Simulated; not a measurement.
Nb3Ir: settings compared

The input file (plane waves):

```yaml
crystal:
  lattice:
    - [5.035049, 0.0, 0.0]
    - [0.0, 5.035049, 0.0]
    - [0.0, 0.0, 5.035049]
  atoms:
    - { symbol: Ir, position: [0.0, 0.0, 0.0] }
    - { symbol: Ir, position: [0.5, 0.5, 0.5] }
    - { symbol: Nb, position: [0.25, 0.0, 0.5] }
    - { symbol: Nb, position: [0.5, 0.75, 0.0] }
    - { symbol: Nb, position: [0.75, 0.0, 0.5] }
    - { symbol: Nb, position: [0.5, 0.25, 0.0] }
    - { symbol: Nb, position: [0.0, 0.5, 0.75] }
    - { symbol: Nb, position: [0.0, 0.5, 0.25] }
  symmetry: { tolerance: 0.0003 }
kpoints:
  mp_grid: { grid: [4, 4, 4], shift: [0, 0, 0] }
magnetization:
  spin_polarized: false
scf:
  occupations: { method: fermi_dirac }
hamiltonian:
  pseudopotentials: { kind: paw }
  xc: pbe
basis:
  ecutwfc: 420
output:
  forces: true
  stress: true
  eigenvalues: true
```

Launch command:

```bash
dft run input.yaml --threads 1 --pin off --max-ram 2560MiB --backend cpu --events-out ev --progress --plain --runs-dir out
```

Origin of the cell: a known structure type with other elements, at an estimated volume, so it need not be a known compound.

The smearing width isn't typed, so it takes its default of 0.1 eV.

Output of this run (shortened):

```
SCF iter   1: F=—  HF=-51187.477096 eV  Δρ=1.03e-2  dr2=2.10e-1  defer=1
SCF iter   2: F=—  HF=-51187.459833 eV  Δρ=5.06e-3  dr2=4.88e-2
SCF iter   3: F=—  HF=-51187.454646 eV  Δρ=7.11e-4  dr2=5.03e-4
SCF iter   4: F=—  HF=-51187.454622 eV  Δρ=9.11e-5  dr2=8.49e-6
SCF iter   5: F=—  HF=-51187.454568 eV  Δρ=1.83e-5  dr2=2.88e-7
SCF iter   6: F=-51187.454568 eV  HF=-51187.454568 eV  Δρ=3.59e-6  dr2=1.33e-8
SCF 1 converged in 6 iterations: F = -51187.454568 eV  dr2 = 1.33e-8
SCF converged after 6 iterations
Free energy (F): -51187.454568 eV
Harris-Foulkes:  -51187.454568 eV  (|F-HF|=4.24e-9)
Internal energy: -51187.281115 eV  (E = F + TS)
E sigma→0 (E₀):  -51187.367841 eV
Entropy (-TS):   -0.173452 eV (-21.682 meV/atom)
Fermi energy:    21.265911 eV
--- Per-component energies (eV) ---
  E_band       = -492.861055
  E_kinetic    = 3636.202695
  E_local      = -6361.958986  (includes V_loc(G=0)·N_el)
  E_nonlocal   = 861.932467
  E_hartree    = 2186.975354
  E_xc         = -1599.983635
  E_vxc        = -1892.384205  (∫ρ·V_xc dr)
  E_paw        = -36887.588739  (= ΣΔE_a)
  E_vpaw       = -1110.599611  (= ΣTr[D̂ρ^β])
  E_aug_tail   = 0.000166  (compensation charges beyond the density's cutoff)
  E_ewald      = -13022.860437
  E_smearing   = -0.173452  (= −TS)
  Σ components = -51187.454568   (vs F -51187.454568, Δ=0.00e0)
--- Forces (eV/Å), atoms counted from 1 ---
  atom   1  Ir     0.000000     0.000000     0.000000
  atom   2  Ir     0.000000    -0.000000     0.000000
  atom   3  Nb    -0.000000    -0.000000     0.000000
  atom   4  Nb     0.000000     0.000000     0.000000
  atom   5  Nb    -0.000000     0.000000     0.000000
  atom   6  Nb    -0.000000     0.000000     0.000000
  atom   7  Nb     0.000000     0.000000    -0.000000
  atom   8  Nb     0.000000     0.000000    -0.000000
  max |Σ_I F_I| component: 2.78e-17 eV/Å
--- Stress (GPa, compression-positive) ---
       18.851619       0.000000       0.000000
        0.000000      18.851619       0.000000
        0.000000       0.000000      18.851619
  P = ⅓ Tr σ = 18.8516 GPa (188.516 kbar)
```

The same input was run again with these changes:

1. `scf.occupations.width` default → 0.1; `scf.occupations.method` fermi_dirac → methfessel_paxton; `kpoints.mp_grid.grid` [4, 4, 4] → [3, 3, 3]
2. `accuracy` default → high; `hamiltonian.xc` pbe → revpbe
3. `scf.convergence.dr2_threshold` default → 1.0e-09; `scf.mixing.preconditioner` default → resta
4. `scf.eigensolver.kind` default → davidson

```tsv
run	end	SCF iterations	P (GPa)	max force component (eV/Å)	moment (μB)	ΔE(σ→0) (meV/atom)
base	converged	6	18.85	0.000	–	0
1	converged	6	20.85	0.000	–	34.53
2	converged	8	21.31	0.000	–	–
3	converged	8	18.85	0.000	–	0.00
4	converged	7	18.85	0.000	–	0.00
```

Energies are compared only where functional, datasets, charge and starting cell are the same.

Not properties of the system: run 1 (too coarse or loose: `kpoints.mp_grid.grid` = [3, 3, 3]).

Caveats of the base run: no moments, though an odd count or open d shells may carry them; no spin-orbit coupling, though heavy elements are present; the k mesh is coarse if the cell is a metal.

Run 2: forces of this functional can be a tenth off on datasets made under PBE.

The base run took 3.8 s on 1 thread of Arm Neoverse V2, on a shared host, peak memory 0.4 GiB, from the program's own first density.
